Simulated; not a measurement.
Computed with an electronic-structure code, DFT PBE, scalar-relativistic, plane waves, PAW. All cells share a 420 eV cutoff and Γ-centred k meshes spaced at most about 0.3 Å⁻¹ (about 0.25 or finer for metals, 2π included). No spin polarisation in the final relaxations.

These are static total energies at zero pressure.

Compare these two cells of ScSi2, each relaxed at this level.

A.

```xyz
6
Lattice="0.0000 3.6114 3.6114 3.6114 0.0000 3.6114 3.6114 3.6114 0.0000" Properties=species:S:1:pos:R:3 pbc="T T T"
Sc    0.0000    0.0000    0.0000
Sc    1.8057    1.8057    1.8057
Si    4.5143    4.5143    4.5143
Si    4.5143    2.7086    2.7086
Si    2.7086    2.7086    4.5143
Si    2.7086    4.5143    2.7086
```

B.

```xyz
3
Lattice="0.0000 3.1149 3.1149 3.1149 0.0000 3.1149 3.1149 3.1149 0.0000" Properties=species:S:1:pos:R:3 pbc="T T T"
Sc    0.0000    0.0000    0.0000
Si    1.5574    1.5574    1.5574
Si    4.6723    4.6723    4.6723
```

Task: Which is lower in energy, and by how much?

Result: A is lower, by 0.38 eV/atom. A has the cubic Laves (C15) type, space group Fd-3m (No. 227), 15.7 Å³/atom and no gap on its mesh; B has the fluorite type, space group Fm-3m (No. 225), 20.1 Å³/atom and no gap. Counting Si atoms around Sc (those within 1.25 times the shortest such distance or 1.15 times the sum of covalent radii), A has Sc 12 and B has Sc 8. The denser one is the lower, and pressure would at first widen the difference. In A, around Sc lie 12 Si at 2.99 Å and 4 Sc at 3.13 Å; Si is surrounded by 6 Si at 2.55 Å and 6 Sc at 2.99 Å. In B, Sc is surrounded by 8 Si at 2.70 Å; around Si lie 4 Sc at 2.70 Å and 6 Si at 3.11 Å. Both come from invented guesses. A third cell relaxed alike, in P6/mmm, lies 91 meV/atom below the lower of the two. The part of the Crystallography Open Database at hand lists ScSi2 in space group No. 191; sharing a group (P6/mmm) doesn't make a cell the listed structure.

Cells relaxed within their symmetry can be saddle points.

Run times: 3 of the runs behind this (PBE cell relaxation; inputs of 3 to 6 atoms) needed 16 to 28 s of wall time each, on one thread of Arm Neoverse V2. Launch command: `dft run input.yaml --threads 1 --pin off --max-ram 2560MiB --backend cpu --events-out ev --progress --plain --runs-dir out`. The hosts were shared, and the program was a development build.
